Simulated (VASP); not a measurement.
Here is a VASP 6.6.1 calculation.

File INCAR:

```
SYSTEM = SnS
ALGO = Fast
EDIFF = 1E-7
ENCUT = 520
ISIF = 2
ISMEAR = 0
LASPH = .TRUE.
LCHARG = .FALSE.
LREAL = .FALSE.
LWAVE = .FALSE.
NBANDS = 17
NELM = 80
PREC = Accurate
SIGMA = 0.05
```

File KPOINTS:

```
k-points
0
G
  6 6 6
  0 0 0
```

Contents of POSCAR:

```
SnS
1.0
    0.0000000000      2.8400000000      2.8400000000
    2.8400000000      0.0000000000      2.8400000000
    2.8400000000      2.8400000000      0.0000000000
Sn S
1 1
Direct
    0.0000000000      0.0000000000      0.0000000000
    0.5000000000      0.5000000000      0.5000000000
```

Potentials or basis: VASP PAW LDA potentials, release 64 (Sn_d, S).

Launch:

```bash
$ cat potpaw_LDA.64/Sn_d/POTCAR potpaw_LDA.64/S/POTCAR > POTCAR
$ mpirun -np 1 vasp_std > vasp.out
```

Q: Estimate the pressure.

A: -0.1 GPa.

Q: What does it give for the band gap on the k mesh?

A: 1.01 eV, direct.

Caveat: spin-orbit coupling is left out, which moves the levels of the heavy elements. A k mesh can miss the band edges.

Cost: the LDA single point behind this (2 atoms in its input) took 7.2 s on one MPI rank of Intel Xeon 6975P-C (Granite Rapids). The host was shared, so the time is rough.
